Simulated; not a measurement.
An input and the part of its output that reports the observables at the nuclei.

The cell is an entry of the Crystallography Open Database (COD), relaxed with PBE at fixed cell and then changed (volume scaled by 1.02, ions relaxed).

```yaml
crystal:
  lattice:
    - [2.5859140986, 1.4929782009, 4.5293693453]
    - [-2.5859140986, 1.4929782009, 4.5293693453]
    - [0.0, -2.9859564019, 4.5293693453]
  atoms:
    - { symbol: Li, position: [0.75, 0.75, 0.75] }
    - { symbol: Li, position: [0.25, 0.25, 0.25] }
    - { symbol: Nb, position: [0.5, 0.5, 0.5] }
    - { symbol: Nb, position: [0.0, 0.0, 0.0] }
    - { symbol: O, position: [0.6215198159, 0.8784801841, 0.25] }
    - { symbol: O, position: [0.25, 0.6215198159, 0.8784801841] }
    - { symbol: O, position: [0.8784801841, 0.25, 0.6215198159] }
    - { symbol: O, position: [0.75, 0.3784801841, 0.1215198159] }
    - { symbol: O, position: [0.3784801841, 0.1215198159, 0.75] }
    - { symbol: O, position: [0.1215198159, 0.75, 0.3784801841] }
kpoints:
  mp_grid: { grid: [7, 7, 7] }
scf:
  occupations: { method: fermi_dirac, width: 0.02 }
hamiltonian:
  xc: pbe
  pseudopotentials: { kind: paw }
output:
  forces: true
  stress: true
  populations: true
  efg:
    quadrupole_moments_barn: { Li: -0.0401, Nb: -0.32, O: -0.02558 }
    contact_densities: true
relax:
  f_tol: 0.02
  max_steps: 60
```

```sh
dft run input.yaml --threads 4 --pin off --max-ram 8192MiB --backend cpu --events-out ev --progress --plain --runs-dir out
```

The run relaxes the ions first, and the block belongs to the relaxed positions.

Of the output, the block on the nuclei alone is shown; the set-up, the SCF iterations, energies, forces and stress are cut.

```
--- PAW observables at the nuclei: V_zz in 10²¹ V/m², potentials from the cell's mean, atoms counted from 1 ---
  atom   1  Li V_zz =    +0.263645   η = 0.0000   by run symmetry: allowed   C_q = -0.2556 MHz
            electrostatic potential = -172.532532 V   contact ρ = 94.516044 e/Å³
  atom   2  Li V_zz =    +0.263645   η = 0.0000   by run symmetry: allowed   C_q = -0.2556 MHz
            electrostatic potential = -172.532532 V   contact ρ = 94.516044 e/Å³
  atom   3  Nb V_zz =    -0.038654   η = 0.0000   by run symmetry: allowed   C_q = +0.2991 MHz
            electrostatic potential = -6133.157337 V   contact ρ = 540935.363706 e/Å³
  atom   4  Nb V_zz =    -0.038654   η = 0.0000   by run symmetry: allowed   C_q = +0.2991 MHz
            electrostatic potential = -6133.157337 V   contact ρ = 540935.363706 e/Å³
  atom   5  O  V_zz =    +0.878910   η = 0.4668   by run symmetry: allowed   C_q = -0.5436 MHz
            electrostatic potential = -624.498001 V   contact ρ = 2157.197197 e/Å³
  atom   6  O  V_zz =    +0.878910   η = 0.4668   by run symmetry: allowed   C_q = -0.5436 MHz
            electrostatic potential = -624.498001 V   contact ρ = 2157.197197 e/Å³
  atom   7  O  V_zz =    +0.878910   η = 0.4668   by run symmetry: allowed   C_q = -0.5436 MHz
            electrostatic potential = -624.498001 V   contact ρ = 2157.197197 e/Å³
  atom   8  O  V_zz =    +0.878910   η = 0.4668   by run symmetry: allowed   C_q = -0.5436 MHz
            electrostatic potential = -624.498001 V   contact ρ = 2157.197197 e/Å³
  atom   9  O  V_zz =    +0.878910   η = 0.4668   by run symmetry: allowed   C_q = -0.5436 MHz
            electrostatic potential = -624.498001 V   contact ρ = 2157.197197 e/Å³
  atom  10  O  V_zz =    +0.878910   η = 0.4668   by run symmetry: allowed   C_q = -0.5436 MHz
            electrostatic potential = -624.498001 V   contact ρ = 2157.197197 e/Å³
```

The relaxation (3 steps) took 8.8 s of wall time (32 s of CPU time) and 0.57 GiB at its peak, on 4 threads of Arm Neoverse V1 (aarch64; 8 cores open to the job, memory cap 8.0 GiB, no GPU), a shared host with a load of 0.4 a core.

This high-symmetry form of LiNbO3 is unstable when cold, to polar shifts of Li and Nb. The symmetry of the cell holds that distortion back, wholly or in part, and it would change the field gradients, the more the larger the distortion. Without spin–orbit coupling (the program notes it for Nb) the gradients can shift by some per cent, and by up to a factor of two, as the program warns. With these PAW files V_zz is typically within 2 to 3 % of all-electron values, but misses above 10 % occur on Li. At this changed cell the PBE pressure is 5 GPa.
